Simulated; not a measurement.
Free-standing sheet of PbBrCl (a trial structure of the 1H type), relaxed with PBE+D3(BJ):

```
Pb Cl Br
1.0
     4.18076    0.00000    0.00000
    -2.09038    3.62065    0.00000
     0.00000    0.00000   32.00000
Pb Cl Br
1 1 1
Cartesian
  0.0000 0.0000 16.0701
  0.0000 2.4138 17.7505
  0.0000 2.4138 14.1794
```

These are results of an electronic-structure code, DFT PBE+D3(BJ), scalar-relativistic, plane waves, PAW, not measurements. Settings: cutoff 420 eV, Γ-centred mesh 6×6×1 on the computed 3-atom cell, Gaussian smearing of 0.02 eV; no spin polarisation. The sheet is isolated along c (Coulomb cut-off).

For this level, the band gap on the sampled k points is 3.28 eV and the least direct gap is 3.40 eV. The ionisation potential from the Kohn-Sham band edge is 7.54 eV (top face), 7.33 eV (bottom face) and the electron affinity from the Kohn-Sham band edge is 4.26 eV (top face), 4.05 eV (bottom face).

Task: What does HSE06+D3(BJ) give at the same atoms (6×6×1 mesh, 420 eV)?

Result: Band gap on the sampled k points 4.11 eV; least direct gap 4.22 eV; ionisation potential from the Kohn-Sham band edge 8.24 eV (top face), 8.06 eV (bottom face); electron affinity from the Kohn-Sham band edge 4.13 eV (top face), 3.95 eV (bottom face).

Spin-orbit coupling is left out, which matters for the bands of heavy elements.

Wall times with 3 atoms in the input: PBE+D3(BJ) cell relaxation, 19 s; HSE06+D3(BJ) single point, 32 min. They ran on one thread (processor not recorded). This isn't a like-for-like benchmark. The program was a development build.
